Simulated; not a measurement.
# RaGaGeH (space group P3m1, from a cell of BaGaGeH)

Method: PBE, scalar-relativistic; no spin polarisation; PAW, 600 eV, 10×10×6 k-mesh, Gaussian smearing of 0.05 eV; PAW files: the program's generated set soft_2.

```xyz
4
Lattice="4.4293 0.0000 0.0000 -2.2147 3.8359 0.0000 0.0000 0.0000 5.4555" Properties=species:S:1:pos:R:3 pbc="T T T"
Ra    0.0000    2.5573    0.0337
Ga    0.0000    0.0000    3.0062
Ge    2.2147    1.2786    2.4656
H     0.0000    0.0000    4.7502
```

The start was a prototype's sites filled with these elements, not a measured cell.

The cell above was scaled in volume, and shape and atoms were relaxed at each volume within its symmetry. Energies are counted from the cell above.

The cell is relaxed to zero pressure at this level.

```tsv
V (Å³/atom)	ΔE (meV/atom)	P (GPa)	gap on the mesh (eV)
21.90	9.5	2.5	0.16
22.25	4.9	1.7	0.09
22.71	1.2	0.8	0.01
23.17	0.0	0.0	metal
23.64	1.1	-0.8	metal
24.10	4.3	-1.4	metal
24.79	12.4	-2.3	metal
25.49	24.1	-3.1	metal
```

Q: What do the points give for the equilibrium volume, the bulk modulus and its pressure derivative (third-order Birch–Murnaghan)?

A: V0 = 23.17 Å³/atom, B0 = 39 GPa, B0′ = 4.3.

B0·V0 = 39.4 GPa × 23.17 Å³ = 5.69 eV/atom sets the scale: near the minimum ΔE ≈ ½ B0 V0 x², with x = V/V0 − 1, and a pressure of 0.4 GPa squeezes the volume by about 1 %. At the ends of the curve: x = −5.5 % predicts 8.6 meV/atom and the run gives 9.5; x = +10.0 % predicts 28.6 meV/atom and the run gives 24.1. Compression costs more and expansion less than the parabola says, since the crystal stiffens as it shrinks; B0′ measures that.

Spin–orbit coupling, which matters for such heavy elements, is left out. At this volume the filled and empty bands only touch, so this is a zero-gap semimetal rather than a metal, and a semilocal functional can cause such a touching.

Wall-clock times with 4 atoms in the input, where recorded: PBE fixed-volume relaxation (7 runs), 78 s to 1.8 min each; PBE single point, 1.9 min. They ran on 2 threads of Arm Neoverse V2. Launch command: `dft run input.yaml --threads 2 --pin off --max-ram 3072MiB --backend cpu --events-out ev --progress --plain --runs-dir out`. Each time covers all that its run computed. The hosts were shared, and the program was a development build.
